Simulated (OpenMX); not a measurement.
The system is VAs.

```
V As
1.0
     3.06811    0.00000    0.00000
     0.00000    3.06811    0.00000
     0.00000    0.00000    3.06811
V As
1 1
Direct
  0.00000 0.00000 0.00000
  0.50000 0.50000 0.50000
```

The cell was built by a generator and needn't be a form met in nature.

Base run:

* Program: OpenMX 3.8.5
* Functional: PBE
* Dispersion: D3
* Potentials or basis: OpenMX 2013 PBE set, V6.0-s3p2d2, As7.0-s3p2d2, grid cutoff 500 Ry
* k mesh: 7 × 7 × 7
* Occupations: fermi-dirac, width 0.05 eV
* Spin: collinear spin, ferromagnetic start
* Starting moments: [2.0, 0.0] μB

Its results: band gap on the k mesh none (metal or under the smearing width); pressure -3.0 GPa; net moment 0.00 μB per cell.

After a change of settings the same cell gave: band gap on the k mesh none (metal or under the smearing width); pressure -1.8 GPa; net moment 0.00 μB per cell. Which change was it?
A. dispersion from D3 to D4
B. dispersion from D3 to none
C. dispersion from D3 to D3(BJ)

A.

Caveats: the basis of atomic orbitals isn't converged, which shifts pressures, moduli and gaps; pairwise dispersion overbinds metals, which lowers pressure and volume.

Wall times with 2 atoms in the input: PBE+D3(BJ) single point, 14 min; PBE+D4 single point, 14 min; PBE single point, 14 min; PBE+D3 single point, 14 min. They ran on one thread of Intel Xeon at 2.5 GHz (Skylake/Cascade Lake). This isn't a like-for-like benchmark. The hosts were shared with other jobs.
